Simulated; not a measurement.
# Be2Zn3Te3: a bulk modulus from differences

It was reached by relaxing an invented guess, and it needn't be the stable form of this composition.

These are results of DFT PBE, scalar-relativistic, plane waves, PAW, not measurements. The final run on the 8-atom cell used 420 eV, a Γ-centred 12×12×4 mesh, 0.10 eV smearing and no spin polarisation.

```
CELL_PARAMETERS angstrom
4.08054 0.00000 0.00000
-2.04027 3.53385 0.00000
0.00000 0.00000 12.75907
ATOMIC_POSITIONS crystal
Be 0.33333 0.66667 0.42430
Be 0.00000 0.00000 0.17083
Zn 0.66667 0.33333 0.69696
Zn 0.33333 0.66667 0.86258
Zn 0.00000 0.00000 0.75791
Te 0.33333 0.66667 0.23082
Te 0.00000 0.00000 0.97626
Te 0.66667 0.33333 0.48535
```

The cell was set to several volumes, with shape and atoms relaxed at each where symmetry leaves them free. Pressure is positive in compression, and energies count from the lowest row. No row has a gap on its mesh.

```csv
row,V (Å³/atom),P (GPa),ΔE (meV/atom)
1,20.238,8.35,63.7
2,20.928,5.70,33.6
3,21.618,?,?
4,22.308,1.59,3.3
5,22.998,0.00,0.0
6,23.688,-1.34,3.0
7,24.378,-2.45,11.3
```

Problem. Find B = −V·ΔP/ΔV from rows 4 and 6 and from rows 1 and 2, and from the two its slope B′ and its value B0 at zero pressure.

Solution. Rows 4 and 6 give −(22.308 + 23.688)/2 × (-1.34 − (1.59))/(23.688 − 22.308) = 48.8 GPa at a mean pressure of 0.12 GPa. Rows 1 and 2 give −(20.238 + 20.928)/2 × (5.70 − (8.35))/(20.928 − 20.238) = 79.1 GPa at a mean pressure of 7.03 GPa. So B′ = (79.1 − 48.8)/(7.03 − (0.12)) = 4.38 and B0 = 48.8 − 4.38 × (0.12) = 48.3 GPa. A third-order Birch–Murnaghan fit to all the energies gives B0 = 48.5 GPa and B′ = 4.6.

Problem. Estimate the pressure and energy of row 3.

Solution. From row 5, V0 = 22.998 × (1 + (0.00)/48.3) = 22.998 Å³/atom. Murnaghan's form P = (B0/B′)·[(V0/V)^B′ − 1] gives (48.3/4.38) × [(22.998/21.618)^4.38 − 1] = 3.43 GPa; the computed pressure is 3.48 GPa, so the estimate is off by -0.05 GPa. The work of compression from row 4, with the mean of the two pressures, gives ΔE = 3.3 + (3.43 + 1.59)/2 × (22.308 − 21.618)/160.2 × 1000 = 14.1 meV/atom (1 eV/Å³ = 160.2 GPa); the computed value is 14.0 meV/atom.

These runs have no spin–orbit coupling, which can matter for Te. All volumes keep the k mesh of the relaxed cell. A later test with randomly moved atoms came back to the same energy, though modes that don't fit the test's cell weren't probed.

Wall time of the runs with 8 atoms in the input, where recorded: PBE cell relaxation (2 runs), 56 s to 3.2 min each; PBE fixed-volume relaxation (6 runs), 2.4 to 3.3 min each. They ran on one thread of Intel Xeon Gold 6455B (Sapphire Rapids). Launch command: `dft run input.yaml --threads 1 --pin off --max-ram 2560MiB --backend cpu --events-out ev --progress --plain --runs-dir out`. The times give a sense of scale, and aren't a controlled comparison. The hosts were shared with other jobs. The program was a development build.
